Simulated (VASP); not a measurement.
# LiCl: DFT settings for training a machine-learned force field, 7 variants

LiCl, Fm-3m (no. 225), 24 atoms in the cell. PBE, machine-learned force field (training under varied DFT settings); PAW potentials Cl, Li (PBE set).

| k mesh | DFT setting moved | Force error on the training data (meV/Å) | Energy error on the training data (meV/atom) | Change of the training forces when computed anew to a tighter threshold (meV/Å) | MD steps with a DFT calculation | MD steps |
|---|---|---|---|---|---|---|
| 2 × 2 × 2 | as recommended | 8.3 | 0.159 | 0.37 | 104 | 2000 |
| 1 × 1 × 1 | Gamma point alone | 84.3 | 6.281 | 0.48 | 56 | 2000 |
| 2 × 2 × 2 | wider smearing | 8.4 | 0.154 | 0.39 | 104 | 2000 |
| 2 × 2 × 2 | narrow smearing | 8.5 | 0.131 | 0.46 | 98 | 2000 |
| 2 × 2 × 2 | loose EDIFF | 10.1 | 0.159 | 4.60 | 90 | 2000 |
| 2 × 2 × 2 | no real-space projectors, PREC=Accurate | 8.1 | 0.131 | 0.21 | 96 | 2000 |
| 2 × 2 × 2 | low cutoff | 6.9 | 0.121 | 0.33 | 99 | 2000 |

Limits: Each row's error is against its own DFT data and its own structures: it shows how well they can be learned, not how right they are; row 2: the force error is 28 % of the forces' spread, so the field can't be used.

## Input of the first row

INCAR.step1:
```
PREC = Normal ; ENCUT = 340
EDIFF = 1E-6 ; ISMEAR = 0
SIGMA = 0.05 ; ALGO = Normal
LREAL = Auto ; LASPH = T
NELM = 80 ; NELMIN = 4
LWAVE = F ; LCHARG = F
GGA = PE ; KPAR = 4
NCORE = 2 ; IBRION = 0
NSW = 2000 ; POTIM = 1.5
TEBEG = 150 ; TEEND = 300
ISYM = 0 ; MDALGO = 3
LANGEVIN_GAMMA = 10 10 ; ISIF = 2
RANDOM_SEED = 682037 0 0 ; ML_LMLFF = T
ML_MODE = train ; NWRITE = 0
ML_MCONF = 600 ; ML_MB = 1200
```

INCAR.step2:
```
ML_LMLFF = T ; ML_MODE = refit
LWAVE = F ; LCHARG = F
```

INCAR.step3:
```
PREC = Normal ; ENCUT = 340
EDIFF = 1E-7 ; ISMEAR = 0
SIGMA = 0.05 ; ALGO = Normal
LREAL = Auto ; LASPH = T
NELM = 80 ; NELMIN = 4
LWAVE = F ; LCHARG = F
GGA = PE ; KPAR = 4
NCORE = 2 ; IBRION = 11
ISIF = 2 ; NSW = 5
ISYM = 0
```

KPOINTS.step1:
```
k-points
0
Monkhorst-Pack
  2 2 2
```

KPOINTS.step2:
```
k-points
0
Gamma
  1 1 1
```

POSCAR.fr:
```
  0.259816746391    0.249983009305    0.181269791248
  0.270716503662    0.219282126608    0.515198593752
  0.247646791785    0.255302460119    0.846854600403
  0.252812330777    0.736866038483    0.193217555661
  0.243302977959    0.726395786790    0.508785338417
  0.253839768681    0.723914922190    0.860522130251
  0.772453054917    0.249877745882    0.173704857810
  0.766692866553    0.261075503775    0.508951503481
  0.765398622381    0.232523815878    0.841999509797
  0.734955143430    0.769414034557    0.186590520087
  0.763905980256    0.730430693108    0.518079804004
  0.735908893127    0.729895499319    0.854266383888
  0.012432399023    0.976379860685    0.013089572602
  0.989666037103    0.009276361194    0.360153271738
  0.015717502293    0.988546013078    0.675125576085
  0.981954716773    0.534525950487    0.001889801443
  0.013496304600    0.511136507093    0.340426019606
  0.978725757829    0.500740381342    0.667375621011
  0.481104479020    0.002908539054    0.018506751604
  0.487311586416    0.008404218421    0.333961389700
  0.492547323737    0.998079870840    0.681622312579
  0.509345946365    0.491444703169    0.022650885777
  0.527445375779    0.439982959518    0.352655577354
  0.479934855301    0.488926442352    0.699421464665

  0.252064925702    0.237875313356    0.202722274887
  0.271887664440    0.216205106053    0.521834283122
  0.256617826089    0.226346524442    0.870092073494
  0.280572560618    0.753404909910    0.175410374124
  0.264062919135    0.720659631303    0.515392573344
  0.268641246348    0.733032273893    0.844199769471
  0.764522303883    0.220871045525    0.207831587513
  0.778116516595    0.232423346472    0.506451274477
  0.749750795480    0.230633835818    0.855118138355
  0.796233181447    0.727516009546    0.192875684292
  0.750087753134    0.721509582179    0.535860778241
  0.763538550291    0.714339386263    0.856671641176
  0.004946263073    0.980791555029    0.998047267565
  0.019874310758    0.985037398862    0.351622710878
  0.991797386054    0.991733744748    0.696817612526
  0.012010170551    0.456871762872    0.040979648951
  0.029485500963    0.467007589418    0.365690175187
  0.017482128128    0.473900373503    0.699218269769
  0.533737298485    0.937824586974    0.024305078273
  0.501611595863    0.003230008972    0.349199181580
  0.495978720750    0.982187569409    0.694588573503
  0.510154858513    0.497714750827    0.014828649398
  0.529297648074    0.454606926678    0.367866668361
  0.529806586948    0.476432332032    0.667846176894

  0.249109307461    0.218196657942    0.222623901107
  0.242567495524    0.209505586292    0.548704459705
  0.221678411509    0.191249783310    0.878100239558
  0.282171534760    0.689215435830    0.180948077810
  0.253361938944    0.709827884511    0.515622489304
  0.265570509382    0.719148287060    0.849897208564
  0.752411941025    0.228965291340    0.200759581628
  0.740930194269    0.206566344959    0.545564704239
  0.710742228543    0.217477732702    0.866766594837
  0.761154954060    0.713887173839    0.181769570556
  0.737407410848    0.730896058141    0.525339614036
  0.749845436725    0.722674811681    0.854817473620
  0.991349030854    0.966960963750    0.035767430759
  0.988320751544    0.978331477480    0.391900996700
  0.972833278420    0.946978471352    0.726930598871
  0.999925405247    0.449085452094    0.035100055843
  0.001132008953    0.504746950079    0.360397628680
  0.010881474109    0.440835327982    0.721992467927
  0.490857449181    0.943570514752    0.048565756878
  0.464192532404    0.959831901718    0.398695972158
  0.488723535964    0.965547443214    0.698801720706
  0.531491649596    0.403822668814    0.047199256037
  0.481375452479    0.468687189084    0.372080885638
  0.513394514981    0.468765544939    0.699826910706

  0.223687333237    0.145808551940    0.190764548916
  0.252284249338    0.171831404369    0.498394243999
  0.239284974209    0.169109845462    0.864487728369
  0.265151597743    0.658309885134    0.164255062938
  0.277525377136    0.669749466134    0.494118245819
  0.228118157049    0.689985232947    0.849014425312
  0.751597783461    0.163054649886    0.179850146031
  0.720627747820    0.204483263707    0.535591137158
  0.761159015938    0.184502004659    0.833245046867
  0.748805222902    0.703068264927    0.168162311598
  0.746975055677    0.700491861086    0.515714034521
  0.764802342477    0.680931142495    0.844232348145
  0.030889998231    0.902985927760    0.016227990098
  0.025801670786    0.848377148283    0.355424935197
  0.975901979664    0.936415920204    0.691391869729
  0.984875105424    0.466366230168    0.999776607048
  0.980571911166    0.405677378868    0.346570842525
  0.973541146452    0.416150291816    0.678660984779
  0.459998073656    0.920212478351    0.034128612637
  0.512599719286    0.894306669412    0.346582533312
  0.512990978606    0.947968183385    0.684400584007
  0.492096582845    0.417877828507    0.003113148160
  0.552675075902    0.363087818212    0.349084855309
  0.472330790016    0.441674816772    0.691466325940
```

POSCAR.step1:
```
LiCl
1.0
    0.000000000000      5.129540000000      5.129540000000
    5.129540000000      0.000000000000      5.129540000000
    7.694310000000      7.694310000000      0.000000000000
Cl Li
12 12
Direct
    0.245492056642      0.251602868571      0.159344650306
    0.254826793594      0.246456437253      0.505640994597
    0.253021398035      0.255736647763      0.825199374128
    0.234821194896      0.750752614872      0.178912912885
    0.266148621913      0.736224484921      0.501711153215
    0.252837755488      0.733556042317      0.830788835892
    0.746654488897      0.245001916493      0.165091552574
    0.742947345959      0.250158102974      0.504209826832
    0.742848447087      0.237933182009      0.844572222187
    0.744752906959      0.753221704119      0.162516890082
    0.757440570108      0.742116282073      0.495200963004
    0.743334027508      0.752031751914      0.829605615315
   -0.000228641040      0.002857949701     -0.010415450042
    0.017523405773     -0.009141512006      0.330776996893
    0.006832360802     -0.019719090929      0.664233812310
   -0.011567440838      0.488308866522      0.008051868202
    0.005495422733      0.505757054470      0.327675075105
    0.004798769146      0.482346595588      0.669222715987
    0.505494931397      0.011450813706     -0.010217272309
    0.514652985153     -0.007144517972      0.342527254094
    0.496427039890     -0.003522547900      0.675604260113
    0.505988060621      0.489373502812      0.006538251720
    0.502334674266      0.504791303808      0.331611383878
    0.502660637885      0.500174486848      0.663704794644
```

POSCAR.step2:
```
LiCl
1.0
    0.0000000000      5.1295400000      5.1295400000
    5.1295400000      0.0000000000      5.1295400000
    7.6943100000      7.6943100000      0.0000000000
Cl Li
12 12
Direct
    0.2500000000      0.2500000000      0.1666666667
    0.2500000000      0.2500000000      0.5000000000
    0.2500000000      0.2500000000      0.8333333333
    0.2500000000      0.7500000000      0.1666666667
    0.2500000000      0.7500000000      0.5000000000
    0.2500000000      0.7500000000      0.8333333333
    0.7500000000      0.2500000000      0.1666666667
    0.7500000000      0.2500000000      0.5000000000
    0.7500000000      0.2500000000      0.8333333333
    0.7500000000      0.7500000000      0.1666666667
    0.7500000000      0.7500000000      0.5000000000
    0.7500000000      0.7500000000      0.8333333333
    0.0000000000      0.0000000000      0.0000000000
    0.0000000000      0.0000000000      0.3333333333
    0.0000000000      0.0000000000      0.6666666667
    0.0000000000      0.5000000000      0.0000000000
    0.0000000000      0.5000000000      0.3333333333
    0.0000000000      0.5000000000      0.6666666667
    0.5000000000      0.0000000000      0.0000000000
    0.5000000000      0.0000000000      0.3333333333
    0.5000000000      0.0000000000      0.6666666667
    0.5000000000      0.5000000000      0.0000000000
    0.5000000000      0.5000000000      0.3333333333
    0.5000000000      0.5000000000      0.6666666667
```

POSCAR.step3:
```
LiCl
1.0
    0.000000000000      5.129540000000      5.129540000000
    5.129540000000      0.000000000000      5.129540000000
    7.694310000000      7.694310000000      0.000000000000
Cl Li
12 12
Direct
    0.245893034920      0.253575367487      0.159964654979
    0.254974933428      0.246843901809      0.504262732624
    0.253437978100      0.254743995450      0.825888571585
    0.233586082854      0.751681787761      0.179494721142
    0.266413299321      0.737593615725      0.500783840249
    0.250707065031      0.736125331155      0.831034190893
    0.747975943250      0.243447505320      0.164583879505
    0.740865753325      0.249609868000      0.505828071118
    0.743784291126      0.236657306639      0.845300138269
    0.744947834751      0.752664027165      0.162358209208
    0.756955237003      0.742680919826      0.494230373371
    0.743342690645      0.753537178207      0.830556934948
    0.006215216977      0.994592965326      0.991245156842
    0.022418380992      0.990502077896      0.331542000534
    0.008345912898      0.984843127875      0.664136980230
    0.986968772416      0.484435446141      0.012753918413
    0.000158962426      0.505448570743      0.328869077303
    0.010330619279      0.481579848489      0.668500966072
    0.506081203502      0.013995691647      0.988491301768
    0.512179681037      0.997975424104      0.341695904066
    0.496758665172      0.994253962986      0.675478623874
    0.503476793462      0.488519226049      0.011175318897
    0.504650489464      0.500988838002      0.329610678123
    0.506751717160      0.498715562363      0.664328671041
```

Commands (each step's output is kept before the next begins):
```
cat potpaw_PBE.64/Cl/POTCAR potpaw_PBE.64/Li/POTCAR > POTCAR
# POSCAR: the crystal's sites, moved at random by about 0.06 A along each axis
cp INCAR.step1 INCAR
cp KPOINTS.step1 KPOINTS
cp POSCAR.step1 POSCAR
mpirun -np 8 vasp_std > vasp.out
cp ML_ABN ../ML_AB.mesh
cp ML_ABN ML_AB
cp INCAR.step2 INCAR
cp KPOINTS.step2 KPOINTS
cp POSCAR.step2 POSCAR
mpirun -np 8 vasp_gam > vasp.out
# POSCAR.fr: 4 further structures after the one in POSCAR, taken evenly from ML_AB
cp INCAR.step3 INCAR
cp KPOINTS.step1 KPOINTS
cp POSCAR.step3 POSCAR
mpirun -np 8 vasp_std < POSCAR.fr > vasp.out
```

Changes of the last row against the first:
```
(steps 1 and 3)
- ENCUT = 340
+ ENCUT = 210
```

VASP 6.6.1 took 795 s on 8 cores (Intel Xeon 6975P-C (Granite Rapids)), a shared host.
